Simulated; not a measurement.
Method: DFT PBE, scalar-relativistic, plane waves, PAW. Cutoff 420 eV, Γ-centred meshes of about 0.25 Å⁻¹ or finer for metals and 0.3 Å⁻¹ for insulators (2π included), Gaussian smearing. No spin polarisation.

A search over trial structures of Sn3TeN4 gave this relaxed cell.

```
CELL_PARAMETERS angstrom
4.81386 -4.23445 0.01479
4.81386 4.23445 0.01479
-4.03111 0.00000 4.90436
ATOMIC_POSITIONS crystal
Sn 0.50000 0.00000 0.00000
Sn 0.00000 0.50000 0.00000
Sn 0.50000 0.50000 0.00000
Te 0.50000 0.50000 0.50000
N 0.89307 0.02626 0.71298
N 0.97374 0.10693 0.28702
N 0.10693 0.97374 0.28702
N 0.02626 0.89307 0.71298
```

Wave vectors count in units of this cell's reciprocal vectors.

Q: Is it a true minimum?

A: It is unstable on this q mesh. The phonons on a 1×1×2 q mesh of the computed 8-atom cell go imaginary, to 67i cm⁻¹ at q = (0.00, 0.00, 0.00). (Phonon run: 6×6×6 k mesh, Gaussian smearing of 0.10 eV.) A kick in a repeat of the cell lowered it by 60 meV/atom on a coarse mesh, into P1, which no converged run confirmed. Around Sn on a site of symmetry -1 lie 2 N at 2.67 Å, 2 Sn at 3.21 Å and 2 Te at 3.27 Å; Sn on a site of symmetry 2/m is surrounded by 2 Te at 3.17 Å and 4 Sn at 3.21 Å; Te has 6 Sn at 3.17–3.27 Å; N has 1 N at 1.13 Å and 1 Sn at 2.67 Å.

These runs have no spin–orbit coupling, which can matter for Te. Phonons of metals hang on the k mesh and the smearing.

Wall times, where recorded: PBE cell relaxation (8 atoms), 3.3 min on one thread; PBE phonon run, 18 min on 3 threads. They ran on Arm Neoverse V1. Launch command of the longer: `dft run input.yaml --threads 3 --pin off --max-ram 7680MiB --backend cpu --events-out ev --progress --plain --runs-dir out`. This isn't a like-for-like benchmark. The hosts were shared, so the times are rough. The program was a development build.
